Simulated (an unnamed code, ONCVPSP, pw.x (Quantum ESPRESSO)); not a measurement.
pw.x on diamond Pb: one setting changed

Potential: optimised norm-conserving Vanderbilt (ONCV), ONCVPSP 4.0.1.1 (patched build), PBE; core [Kr] 4d10 4f14, reference 5s2 5p6 5d10 6s2 6p2; waves: 5s+6s: rc 1.25 bohr, ncon 4, nbas 7, qcut 9.6 1/bohr, 2 projectors; 5p+6p: rc 1.55 bohr, ncon 4, nbas 7, qcut 9.6 1/bohr, 3 projectors, debl 3.2 Ha; 5d: rc 1.50 bohr, ncon 3, nbas 7, qcut 9.6 1/bohr, 2 projectors, debl 0.9 Ha; local part: polynomial inside 1.10 bohr (lpopt 5, dvloc0 1 Ha); core correction: Teter function, fcfact 3.5, rcfact 1.3.

The reference run (k-mesh 8³, cutoffs 100/400 Ry, Fermi–Dirac 0.01 Ry, mixing_beta 0.4, conv_thr 1e-9, no spin) gives -0.01 GPa at 44.120 Å³/atom, where all-electron LAPW gives -0.02 GPa. This run, with its own iteration cap, changes ecutwfc (ecutrho with it) to 3, a wrong or extreme entry chosen on purpose.

```
&control
  calculation='scf', prefix='x', pseudo_dir='./', outdir='./tmp', tstress=.true., disk_io='none'
/
&system
  ibrav=0, nat=2, ntyp=1, ecutwfc=3, ecutrho=12, nbnd=33,
  occupations='smearing', smearing='fd', degauss=0.01
/
&electrons
  conv_thr=1e-09, mixing_beta=0.4, electron_maxstep=70
/
ATOMIC_SPECIES
Pb 1.0 Pb.UPF
CELL_PARAMETERS angstrom
  0.00000000 3.53355483 3.53355483
  3.53355483 0.00000000 3.53355483
  3.53355483 3.53355483 0.00000000
ATOMIC_POSITIONS crystal
Pb 0.0000 0.0000 0.0000
Pb 0.2500 0.2500 0.2500
K_POINTS automatic
8 8 8 0 0 0
```

```bash
pw.x < Pb.scf.in > Pb.scf.out
```

How does the run end?

It stops with "memory_report: more bands than PWs!".

```
Message from routine setup:
     using ibrav=0 with symmetry is DISCOURAGED, use correct ibrav instead
     lattice parameter (alat)  =       9.4433  a.u.
     unit-cell volume          =     595.4730 (a.u.)^3
     number of electrons       =        44.00
     number of Kohn-Sham states=           33
     kinetic-energy cutoff     =       3.0000  Ry
     charge density cutoff     =      12.0000  Ry
     scf convergence threshold =      1.0E-09
     Exchange-correlation= PBE
     number of k points=    29  Fermi-Dirac smearing, width (Ry)=  0.0100
     Error in routine memory_report (1):
     more bands than PWs!
```

The run took about 0.1 s on one core of a shared host (Neoverse-N1, 64 threads, 124 GiB, load 60).

The version of Quantum ESPRESSO was 7.5.
